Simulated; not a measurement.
Input

```yaml
crystal:
  lattice:
    - [-3.3924246088, 3.3924246088, 3.3924246088]
    - [3.3924246088, -3.3924246088, 3.3924246088]
    - [3.3924246088, 3.3924246088, -3.3924246088]
  atoms:
    - { symbol: Si, position: [0.1988601341, 0.1988601341, 0.1988601341] }
    - { symbol: Si, position: [0.5, 1.0, 0.3011398659] }
    - { symbol: Si, position: [0.3011398659, 0.5, 0.0] }
    - { symbol: Si, position: [0.0, 0.3011398659, 0.5] }
    - { symbol: Si, position: [0.8011398659, 0.8011398659, 0.8011398659] }
    - { symbol: Si, position: [0.5, 0.0, 0.6988601341] }
    - { symbol: Si, position: [0.6988601341, 0.5, 1.0] }
    - { symbol: Si, position: [1.0, 0.6988601341, 0.5] }
hamiltonian:
  xc: blyp
  pseudopotentials:
    kind: paw
    paw:
      Si: "pseudopotentials/Si.paw"
basis:
  ecutwfc: 420
  fft_grid_basis: typed
kpoints:
  mp_grid: { grid: [6, 6, 6], shift: [0, 0, 0] }
magnetization:
  spin_polarized: false
scf:
  occupations: { method: fermi_dirac, width: 0.05 }
```

Output

```
Engine: dft, x86_64-unknown-linux-gnu
Pseudopotentials: kind: paw
Pseudopotential: Si, paw, valence charge 4, recommended cutoff 420 eV (normal) 
Functional definition: BLYP
  parameter beta = 0.0042
  parameter a = 0.04918
  parameter b = 0.132
  parameter c = 0.2533
  parameter d = 0.349
  exchange = b88_x(beta = beta)
  correlation = lyp_c(a = a, b = b, c = c, d = d)
Crystal: 8 atoms, lattice volume = 156.167 Å³
Basis set: ecut = 420 eV, 3055 PW (Γ), exchange–correlation on 80×80×80 points (8 copies of the dense FFT grid, shifted against one another)
Bands: 24, of which v1, the nominal top of the filled ones, is band 16 counted from 1 (15 counted from 0)
Symmetry: 24 space group operations
Space group: Ia-3 (ITA 206), of the structure as read, at distance tolerance 5.4e-5 Å
k-points: 18 of 216
Non-local potential: Si, projectors of the file, l = 0: 2, l = 1: 2, l = 2: 2
PAW form: soft (Blöchl's): semilocal exchange-correlation on the pseudo side does not see the compensation charge
PAW frozen core: Si, regenerated for the run's functional, and the local potential with it (the file was generated under x = pbe(κ = 0.804, μ = 0.2195149727645171), c = pbe(β = 0.06672455060314922))
PAW one-centre angular grid: Si, 110 points (default); XC on 64 Gauss nodes
Initial density: superposition of atomic densities (neutral atoms: chi_scale 0, normalization atom), corrected by the library's trained network
Initial wavefunctions: pseudopotential atomic-orbital guess
Functional: x = b88, c = lyp
SCF iter   1: F=—  HF=-5113.909452 eV  |F-HF|=—  |Δ(HF+E_count)|=         —  Δρ=7.59e-3  dr2=1.51e-1  ethr=1.77e-3  ⟨swp⟩=7.3  Hψ=2538  notcnv=0  defer=1
SCF iter   2: F=—  HF=-5113.869704 eV  |F-HF|=—  |Δ(HF+E_count)|=   3.97e-2  Δρ=4.30e-3  dr2=5.02e-2  ethr=4.73e-4  ⟨swp⟩=1.2  Hψ=580  notcnv=0  defer=13
SCF iter   3: F=—  HF=-5113.851257 eV  |F-HF|=—  |Δ(HF+E_count)|=   1.84e-2  Δρ=5.36e-4  dr2=4.26e-4  ethr=1.57e-4  ⟨swp⟩=3.0  Hψ=801  notcnv=0  defer=32
SCF iter   4: F=—  HF=-5113.851440 eV  |F-HF|=—  |Δ(HF+E_count)|=   1.83e-4  Δρ=7.15e-5  dr2=1.26e-5  ethr=1.33e-6  ⟨swp⟩=2.0  Hψ=667  notcnv=0  defer=14
automatic band count: iteration 4 solves 23 bands in place of 24: the levels show a gap, and the empty bands left out lie too high to hold charge; the band table lists the bands solved (type scf.n_extra_bands for more)
SCF iter   5: F=—  HF=-5113.851435 eV  |F-HF|=—  |Δ(HF+E_count)|=   5.41e-6  Δρ=2.29e-5  dr2=6.24e-7  ethr=3.93e-8  ⟨swp⟩=2.7  Hψ=670  notcnv=0  defer=14
SCF iter   6: F=-5113.851435 eV  HF=-5113.851435 eV  |F-HF|=5.89e-9  |Δ(HF+E_count)|=   8.43e-7  Δρ=2.06e-6  dr2=5.19e-9  ethr=3.13e-10  ⟨swp⟩=3.0  Hψ=1037  notcnv=0
SCF 1 converged in 6 iterations: F = -5113.851435 eV  dr2 = 5.19e-9
SCF converged after 6 iterations
Free energy (F): -5113.851435 eV
Harris-Foulkes:  -5113.851435 eV  (|F-HF|=5.89e-9)
Internal energy: -5113.850166 eV  (E = F + TS)
E sigma→0 (E₀):  -5113.850801 eV
Entropy (-TS):   -0.001270 eV (-0.159 meV/atom)
Fermi energy:    7.280159 eV
--- Per-component energies (eV) ---
  E_band       = 65.877703
  E_kinetic    = 320.020273
  E_local      = -178.015320  (includes V_loc(G=0)·N_el)
  E_nonlocal   = 213.861618
  E_hartree    = 45.362219
  E_xc         = -431.228162
  E_vxc        = -358.931839  (∫ρ·V_xc dr)
  E_paw        = -4140.173041  (= ΣΔE_a)
  E_vpaw       = -21.781429  (= ΣTr[D̂ρ^β])
  E_aug_tail   = 0.000050  (compensation charges beyond the density's cutoff)
  E_ewald      = -943.793385
  E_core_change = 0.115582  (= ΣΔE_core)
  E_smearing   = -0.001270  (= −TS)
  E_closure    = -0.000000  (closes the sum)
  Σ components = -5113.851435   (vs F -5113.851435, Δ=0.00e0)
```

Launched by

```sh
dft run input.yaml --threads 4 --pin off --max-ram 8192MiB --backend cpu --events-out ev --progress --plain --runs-dir out
```

On 4 threads of Intel(R) Xeon(R) Platinum 8259CL CPU @ 2.50GHz (Skylake/Cascade Lake) (shared host) this took about 1.5 s of wall time and 4.7 s of CPU time, with 0.5 GiB at the peak.
